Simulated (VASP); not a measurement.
# SiGe (Pmma) in VASP: a series of runs

One crystal, SiGe, is run at these levels: PBE, HSE06; tasks: single point.

All numbers are computed with VASP 6.6.1; they aren't measurements. Logs are shortened: lines on timing, memory, paths and dates and some standing lists are left out, and cuts for length are marked.

**1. The crystal as given**

Symmetry: Pmma, No. 51, orthorhombic system. The conventional cell has a = 3.925 Å, b = 3.931 Å, c = 5.537 Å, α = 90.00°, β = 90.00°, γ = 90.00°. Si (site symmetry mm2) is surrounded by 2 Si at 2.37 Å and 2 Ge at 2.40 Å. Ge (site symmetry mm2) is surrounded by 2 Si at 2.40 Å and 2 Ge at 2.44 Å.

The cell was built by a generator and needn't be a form met in nature.

**2. Single point, PBE**

Input file INCAR:

```
  PREC = Accurate
  ENCUT = 520
  EDIFF = 1E-7
  ISMEAR = 0
  SIGMA = 0.01
  LREAL = False
  LASPH = True
  NELM = 100
  ALGO = Normal
  ISIF = 2
  LWAVE = False
  LCHARG = False
  GGA = PE
  NBANDS = 26
```

Input file KPOINTS:

```
Automatic mesh
0
Gamma
  4 4 4
```

Input file POSCAR:

```
SiGe
1.0
    3.9252813522      0.0000000000      0.0000000000
    0.0000000000      3.9305886222      0.0000000000
    0.0000000000      0.0000000000      5.5368564565
Si Ge
2 2
Direct
    0.7500000000      0.0000000000      0.8799877307
    0.2500000000      0.0000000000      0.1200122693
    0.2500000000      0.5000000000      0.3693836835
    0.7500000000      0.5000000000      0.6306163165
```

Potentials or basis: VASP PAW PBE potentials, release 64 (Si, Ge_d).

Launch:

```bash
$ cat potpaw_PBE.64/Si/POTCAR potpaw_PBE.64/Ge_d/POTCAR > POTCAR
$ mpirun -np 1 vasp_std > vasp.out
```

OUTCAR:

```text
PREC = Accurate
   ENCUT = 520
   EDIFF = 1E-7
   ISMEAR = 0
   LREAL = False
   LASPH = True
   NELM = 100
   ISIF = 2
   GGA = PE

 ion  position               nearest neighbor table
   1  0.750  0.000  0.880-   2 2.37   2 2.37   4 2.40   4 2.40
   2  0.250  0.000  0.120-   1 2.37   1 2.37   3 2.40   3 2.40
   3  0.250  0.500  0.369-   2 2.40   2 2.40   4 2.44   4 2.44
   4  0.750  0.500  0.631-   1 2.40   1 2.40   3 2.44   3 2.44

  LATTYP: Found a simple orthorhombic cell.
 ALAT       =     3.9252813522
 B/A-ratio  =     1.0013520738
 C/A-ratio  =     1.4105629533

  Lattice vectors:

 A1 = (   3.9252813522,   0.0000000000,   0.0000000000)
 A2 = (   0.0000000000,   3.9305886222,   0.0000000000)
 A3 = (   0.0000000000,   0.0000000000,   5.5368564565)

Analysis of symmetry for initial positions (statically):
=====================================================================
 Subroutine PRICEL returns:
 Original cell was already a primitive cell.

 Routine SETGRP: Setting up the symmetry group for a
 simple orthorhombic supercell.

 Subroutine GETGRP returns: Found  8 space group operations
 (whereof  4 operations were pure point group operations)
 out of a pool of  8 trial point group operations.

The static configuration has the point symmetry C_2h.
 The point group associated with its full space group is D_2h.

Analysis of symmetry for dynamics (positions and initial velocities):
=====================================================================
 Subroutine PRICEL returns:
 Original cell was already a primitive cell.

 Routine SETGRP: Setting up the symmetry group for a
 simple orthorhombic supercell.

 Subroutine GETGRP returns: Found  8 space group operations
 (whereof  4 operations were pure point group operations)
 out of a pool of  8 trial point group operations.

The dynamic configuration has the point symmetry C_2h.
 The point group associated with its full space group is D_2h.

 Subroutine INISYM returns: Found  8 space group operations
 (whereof  4 operations are pure point group operations),
 and found     1 'primitive' translations

----------------------------------------------------------------------------------------

                                     Primitive cell

  volume of cell :      85.4263

  direct lattice vectors                    reciprocal lattice vectors
     3.925281352  0.000000000  0.000000000     0.254758808  0.000000000  0.000000000
     0.000000000  3.930588622  0.000000000     0.000000000  0.254414821  0.000000000
     0.000000000  0.000000000  5.536856456     0.000000000  0.000000000  0.180607897

  length of vectors
     3.925281352  3.930588622  5.536856456     0.254758808  0.254414821  0.180607897

  position of ions in fractional coordinates (direct lattice)
     0.750000000  0.000000000  0.879987731
     0.250000000  0.000000000  0.120012269
     0.250000000  0.500000000  0.369383683
     0.750000000  0.500000000  0.630616317

  ion indices of the primitive-cell ions
   primitive index   ion index
                 1           1
                 2           2
                 3           3
                 4           4

----------------------------------------------------------------------------------------

 KPOINTS: Automatic mesh

Automatic generation of k-mesh.
 Grid dimensions read from file:
 generate k-points for:    4    4    4

 Generating k-lattice:

  Cartesian coordinates                     Fractional coordinates (reciprocal lattice)
     0.063689702  0.000000000  0.000000000     0.250000000  0.000000000  0.000000000
     0.000000000  0.063603705  0.000000000     0.000000000  0.250000000  0.000000000
     0.000000000  0.000000000  0.045151974     0.000000000  0.000000000  0.250000000

  Length of vectors
     0.063689702  0.063603705  0.045151974

  Shift w.r.t. Gamma in fractional coordinates (k-lattice)
     0.000000000  0.000000000  0.000000000

 Subroutine IBZKPT returns following result:
 ===========================================

 Found     27 irreducible k-points:

 Following reciprocal coordinates:
            Coordinates               Weight
  0.000000  0.000000  0.000000      1.000000
  0.250000  0.000000  0.000000      2.000000
  0.500000  0.000000  0.000000      1.000000
  0.000000  0.250000  0.000000      2.000000
  0.250000  0.250000  0.000000      4.000000
  0.500000  0.250000  0.000000      2.000000
[... 16 lines left out ...]
  0.250000  0.250000  0.500000      4.000000
  0.500000  0.250000  0.500000      2.000000
 [... further k-points ...]
   k-points           NKPTS =     27   k-points in BZ     NKDIM =     27   number of bands    NBANDS=     26
   number of dos      NEDOS =    301   number of ions     NIONS =      4
   total plane-waves  NPLWV =  37800
   dimension x,y,z NGX =    30 NGY =   30 NGZ =   42
   dimension x,y,z NGXF=    60 NGYF=   60 NGZF=   84
   ions per type =               2   2
   NGX,Y,Z   is equivalent  to a cutoff of  12.71, 12.69, 12.61 a.u.
   NGXF,Y,Z  is equivalent  to a cutoff of  25.41, 25.38, 25.22 a.u.
 SYSTEM =  unknown system
   PREC   = accura    normal or accurate (medium, high low for compatibility)
   ISTART =      0    job   : 0-new  1-cont  2-samecut
   ICHARG =      2    charge: 1-file 2-atom 10-const
   ISPIN  =      1    spin polarized calculation?
   LNONCOLLINEAR =      F non collinear calculations
   LSORBIT =      F    spin-orbit coupling
   LASPH  =      T    aspherical Exc in radial PAW
   ENCUT  =  520.0 eV  38.22 Ry    6.18 a.u.   7.30  7.31 10.29*2*pi/ulx,y,z
   NELM   =    100;   NELMIN=  2; NELMDL= -5     # of ELM steps
   EDIFF  = 0.1E-06   stopping-criterion for ELM
   LREAL  =      F    real-space projection
   EDIFFG = 0.1E-05   stopping-criterion for IOM
   NSW    =      0    number of steps for IOM
   IBRION =     -1    ionic relax: 0-MD 1-quasi-New 2-CG
   NFREE  =      0    steps in history (QN), initial steepest desc. (CG)
   ISIF   =      2    stress and relaxation
   ISYM   =      2    0-nonsym 1-usesym 2-fastsym
   POTIM  = 0.5000    time-step for ionic-motion
   TEBEG  =    0.0;   TEEND  =   0.0 temperature during run
   PSTRESS=    0.0 pullay stress
   NELECT =      36.0000    total number of electrons
   NUPDOWN=      -1.0000    fix difference up-down
   EMIN   =  10.00;   EMAX   =-10.00  energy-range for DOS
   EFERMI =   0.00;   METHOD = LEGACY
   ISMEAR =     0;   SIGMA  =   0.01  broadening in eV -4-tet -1-fermi 0-gaus
   EFERMI_NEDOS =   21; number of points for ismear=-14 and -15
   IALGO  =     38    algorithm
   IMIX   =      4    mixing-type and parameters
     AMIX     =   0.40;   BMIX     =  1.00
     AMIX_MAG =   1.60;   BMIX_MAG =  1.00
  volume/ion in A,a.u.               =      21.36       144.12
  Fermi-wavevector in a.u.,A,eV,Ry     =   1.227378  2.319409 20.496599  1.506458
  Thomas-Fermi vector in A             =   2.362344
   LORBIT       =      0    0 simple, 1 ext, 2 COOP (PROOUT), +10 PAW based schemes
   GGA     = PE    functional components
   LHFCALC =     F    Hartree Fock is set to
   AEXX    =    0.0000 exact exchange contribution
   IVDW    =     0    specifies the selected vdW correction
   LEPSILON=     F    determine dielectric tensor
   LRPA    =     F    only Hartree local field effects (RPA)
 non-spin polarized calculation
 Gauss-broadening in eV      SIGMA  =   0.01
  energy-cutoff  :      520.00
  volume of cell :       85.43
 maximum number of plane-waves:      2324
 NGX is ok and might be reduce to    30
   NGX = 15   NGY = 15   NGZ = 21

 number of electron      36.0000046 magnetization

 Free energy of the ion-electron system (eV)
  ---------------------------------------------------
  ext. energy  EPLUGINS =         0.00000000
  ---------------------------------------------------
  free energy    TOTEN  =       -19.64772725 eV

  energy without entropy =      -19.64772725  energy(sigma->0) =      -19.64772725

 E-fermi :   5.4653     XC(G=0):  -9.6722

 val. band max:        5.4211629773   @ k =   0.0000   0.0000   0.0000
 cond. band min:       5.7934889221   @ k =   0.0000   0.5000   0.5000
 fundamental gap:      0.3723259448
 Fermi energy:         5.4653023094

 k-point     1 :       0.0000    0.0000    0.0000
  band No.  band energies     occupation
      1     -19.1664      2.00000
      2     -19.0757      2.00000
      3     -19.0692      2.00000
      4     -19.0300      2.00000
      5     -19.0231      2.00000
      6     -18.9735      2.00000
[... 18 lines left out ...]
     25      12.5342      0.00000
     26      13.5652      0.00000

 k-point     2 :       0.2500    0.0000    0.0000
  band No.  band energies     occupation
      1     -19.1629      2.00000
      2     -19.0869      2.00000
      3     -19.0363      2.00000
      4     -19.0306      2.00000
      5     -19.0288      2.00000
      6     -18.9588      2.00000
[... 18 lines left out ...]
     25      11.7539      0.00000
     26      13.0207      0.00000

 k-point     3 :       0.5000    0.0000    0.0000
  band No.  band energies     occupation
      1     -19.1277      2.00000
      2     -19.1277      2.00000
      3     -19.0375      2.00000
      4     -19.0375      2.00000
      5     -18.9844      2.00000
      6     -18.9844      2.00000
[... 18 lines left out ...]
     25      11.0441      0.00000
     26      11.0441      0.00000

 k-point     4 :       0.0000    0.2500    0.0000
  band No.  band energies     occupation
      1     -19.1663      2.00000
      2     -19.0714      2.00000
      3     -19.0690      2.00000
      4     -19.0313      2.00000
      5     -19.0250      2.00000
      6     -18.9754      2.00000
[... 18 lines left out ...]
     25      12.1987      0.00000
     26      12.7933      0.00000

 k-point     5 :       0.2500    0.2500    0.0000
  band No.  band energies     occupation
      1     -19.1626      2.00000
      2     -19.0837      2.00000
      3     -19.0379      2.00000
      4     -19.0306      2.00000
      5     -19.0301      2.00000
      6     -18.9603      2.00000
[... 18 lines left out ...]
     25      11.2481      0.00000
     26      11.3550      0.00000

 k-point     6 :       0.5000    0.2500    0.0000
  band No.  band energies     occupation
      1     -19.1265      2.00000
      2     -19.1265      2.00000
      3     -19.0393      2.00000
      4     -19.0393      2.00000
      5     -18.9826      2.00000
      6     -18.9826      2.00000
[... 427 lines left out ...]
 k-point    21 :       0.5000    0.0000    0.5000
  band No.  band energies     occupation
      1     -19.1275      2.00000
      2     -19.1275      2.00000
      3     -19.0377      2.00000
      4     -19.0377      2.00000
      5     -18.9844      2.00000
      6     -18.9844      2.00000
[... 18 lines left out ...]
     25      12.8071      0.00000
     26      12.8071      0.00000

 k-point    22 :       0.0000    0.2500    0.5000
  band No.  band energies     occupation
      1     -19.1658      2.00000
      2     -19.0713      2.00000
      3     -19.0693      2.00000
      4     -19.0312      2.00000
      5     -19.0244      2.00000
      6     -18.9762      2.00000
[... 18 lines left out ...]
     25      10.7779      0.00000
     26      11.0467      0.00000

 k-point    23 :       0.2500    0.2500    0.5000
  band No.  band energies     occupation
      1     -19.1621      2.00000
      2     -19.0837      2.00000
      3     -19.0382      2.00000
      4     -19.0306      2.00000
      5     -19.0304      2.00000
      6     -18.9605      2.00000
[... 18 lines left out ...]
     25      11.0329      0.00000
     26      11.1620      0.00000

 k-point    24 :       0.5000    0.2500    0.5000
  band No.  band energies     occupation
      1     -19.1264      2.00000
      2     -19.1264      2.00000
      3     -19.0396      2.00000
      4     -19.0396      2.00000
      5     -18.9826      2.00000
      6     -18.9826      2.00000
[... 18 lines left out ...]
     25      12.5699      0.00000
     26      12.5727      0.00000

 [... further k-points ...]

------------------------ aborting loop because EDIFF is reached ----------------------------------------

  FORCE on cell =-STRESS in cart. coord.  units (eV):
  Direction    XX          YY          ZZ          XY          YZ          ZX
  --------------------------------------------------------------------------------------
  -------------------------------------------------------------------------------------
  Total        1.3994370      1.4232773      0.7528624      0.0000000      0.0000000      0.0000000
  in kB       26.2465542     26.6936803     14.1199944      0.0000000      0.0000000      0.0000000
  external PRESSURE =      22.3534096 kB  Pullay stress =       0.0000000 kB

 VOLUME and BASIS-vectors are now :
 -----------------------------------------------------------------------------
  energy-cutoff  :      520.00
  volume of cell :       85.43
      direct lattice vectors                 reciprocal lattice vectors
     3.925281352  0.000000000  0.000000000     0.254758808  0.000000000  0.000000000
     0.000000000  3.930588622  0.000000000     0.000000000  0.254414821  0.000000000
     0.000000000  0.000000000  5.536856456     0.000000000  0.000000000  0.180607897

 POSITION                                       TOTAL-FORCE (eV/Angst)
 -----------------------------------------------------------------------------------
      2.94396      0.00000      4.87237         0.000000     -0.000000      0.087664
      0.98132      0.00000      0.66449         0.000000     -0.000000     -0.087664
      0.98132      1.96529      2.04522        -0.000000      0.000000     -0.090269
      2.94396      1.96529      3.49163         0.000000     -0.000000      0.090269
 -----------------------------------------------------------------------------------
    total drift:                                0.000000     -0.000000     -0.000000

  FREE ENERGIE OF THE ION-ELECTRON SYSTEM (eV)
  ---------------------------------------------------
  free  energy   TOTEN  =       -19.6477272453 eV

  energy  without entropy=      -19.6477272453  energy(sigma->0) =      -19.64772725
```

Wall time 60 s (1 thread of Intel Xeon Platinum 8259CL at 2.50GHz (Skylake/Cascade Lake), shared host); peak memory 0.21 GiB.

Results:

| Property | Result |
| --- | --- |
| Free energy | -19.6477 eV |
| Pressure | 2.2 GPa |
| Largest force | 0.090 eV/Å |
| Band gap on the k mesh | 0.37 eV, indirect (least direct gap 0.58 eV) |

Forces on the atoms (eV/Å):
```
Si   0.000  0.000  0.088
Si   0.000  0.000 -0.088
Ge   0.000  0.000 -0.090
Ge   0.000  0.000  0.090
```

Stress tensor (GPa, compression positive):
```
2.62 0.00 0.00
0.00 2.67 0.00
0.00 0.00 1.41
```

**3. Single point, HSE06**

POSCAR is that of step 2.

Input file INCAR.step1:

```
ALGO     = Normal         # electronic algorithm
EDIFF    = 1E-5           # SCF threshold, eV
ENCUT    = 520            # plane-wave cutoff, eV
GGA      = PE             # functional
ISIF     = 2              # what is computed and relaxed
ISMEAR   = 0              # smearing method
LASPH    = T              # aspherical terms in the spheres
LCHARG   = F              # write CHGCAR
LREAL    = F              # projectors in reciprocal space
LWAVE    = T              # write WAVECAR
NBANDS   = 26             # bands
NELM     = 100            # most SCF steps
PREC     = Accurate       # precision mode
SIGMA    = 0.01           # smearing width, eV
```

Input file INCAR.step2:

```
ALGO     = Normal         # electronic algorithm
EDIFF    = 1E-6           # SCF threshold, eV
ENCUT    = 520            # plane-wave cutoff, eV
GGA      = PE             # functional
HFSCREEN = 0.2079         # screening, 1/A
ISIF     = 2              # what is computed and relaxed
ISMEAR   = 0              # smearing method
ISTART   = 1            
LASPH    = T              # aspherical terms in the spheres
LCHARG   = F              # write CHGCAR
LHFCALC  = T              # exact exchange
LREAL    = F              # projectors in reciprocal space
LWAVE    = F              # write WAVECAR
NBANDS   = 26             # bands
NELM     = 100            # most SCF steps
PREC     = Accurate       # precision mode
PRECFOCK = Normal       
SIGMA    = 0.01           # smearing width, eV
```

Input file KPOINTS:

```
k-points
0
Gamma
  4 4 2
```

Potentials or basis: VASP PAW PBE potentials, release 64 (Si, Ge_d).

Launch:

```bash
$ cat potpaw_PBE.64/Si/POTCAR potpaw_PBE.64/Ge_d/POTCAR > POTCAR
$ cp INCAR.step1 INCAR
$ mpirun -np 1 vasp_std > vasp.out
$ cp INCAR.step2 INCAR
$ mpirun -np 1 vasp_std > vasp.out
```

OUTCAR:

```text
EDIFF = 1E-6
   ENCUT = 520
   GGA = PE
   HFSCREEN = 0.2079
   ISIF = 2
   ISMEAR = 0
   ISTART = 1
   LASPH = T
   LHFCALC = T
   LREAL = F
   NELM = 100
   PREC = Accurate
   PRECFOCK = Normal

 ion  position               nearest neighbor table
   1  0.750  0.000  0.880-   2 2.37   2 2.37   4 2.40   4 2.40
   2  0.250  0.000  0.120-   1 2.37   1 2.37   3 2.40   3 2.40
   3  0.250  0.500  0.369-   2 2.40   2 2.40   4 2.44   4 2.44
[... 728 lines left out ...]
  Direction    XX          YY          ZZ          XY          YZ          ZX
  --------------------------------------------------------------------------------------
  -------------------------------------------------------------------------------------
  Total        0.3042820      0.3206727     -0.4308350      0.0000000      0.0000000     -0.0000000
  in kB        5.7068328      6.0142416     -8.0803449      0.0000000      0.0000000     -0.0000000
  external PRESSURE =       1.2135765 kB  Pullay stress =       0.0000000 kB

 VOLUME and BASIS-vectors are now :
 -----------------------------------------------------------------------------
  energy-cutoff  :      520.00
  volume of cell :       85.43
      direct lattice vectors                 reciprocal lattice vectors
     3.925281352  0.000000000  0.000000000     0.254758808  0.000000000  0.000000000
     0.000000000  3.930588622  0.000000000     0.000000000  0.254414821  0.000000000
     0.000000000  0.000000000  5.536856456     0.000000000  0.000000000  0.180607897

 POSITION                                       TOTAL-FORCE (eV/Angst)
 -----------------------------------------------------------------------------------
      2.94396      0.00000      4.87237        -0.000000     -0.000000      0.043196
      0.98132      0.00000      0.66449         0.000000      0.000000     -0.043196
      0.98132      1.96529      2.04522         0.000000     -0.000000     -0.038130
      2.94396      1.96529      3.49163         0.000000     -0.000000      0.038130
 -----------------------------------------------------------------------------------
    total drift:                                0.000001     -0.000000     -0.000000

  FREE ENERGIE OF THE ION-ELECTRON SYSTEM (eV)
  ---------------------------------------------------
  free  energy   TOTEN  =       -23.0432107036 eV

  energy  without entropy=      -23.0432107036  energy(sigma->0) =      -23.04321070
```

Wall time 43 min (1 thread of Intel Xeon Platinum 8259CL at 2.50GHz (Skylake/Cascade Lake), shared host); peak memory 0.33 GiB.

Results:

```yaml
Free_energy: -23.0432 eV
Pressure: 0.1 GPa
Largest_force: 0.043 eV/Å
Band_gap_on_the_k_mesh: 0.98 eV, indirect (least direct gap 1.18 eV)
```

Forces in eV/Å, atoms in the order of the input:
```
Si   0.000  0.000  0.043
Si   0.000  0.000 -0.043
Ge   0.000  0.000 -0.038
Ge   0.000  0.000  0.038
```

Caveat: the k mesh is coarse (spacing up to 0.57 Å⁻¹), so the values aren't converged, least of all with exact exchange; the PAW data sets were made with another functional, which shifts forces and pressure a little.
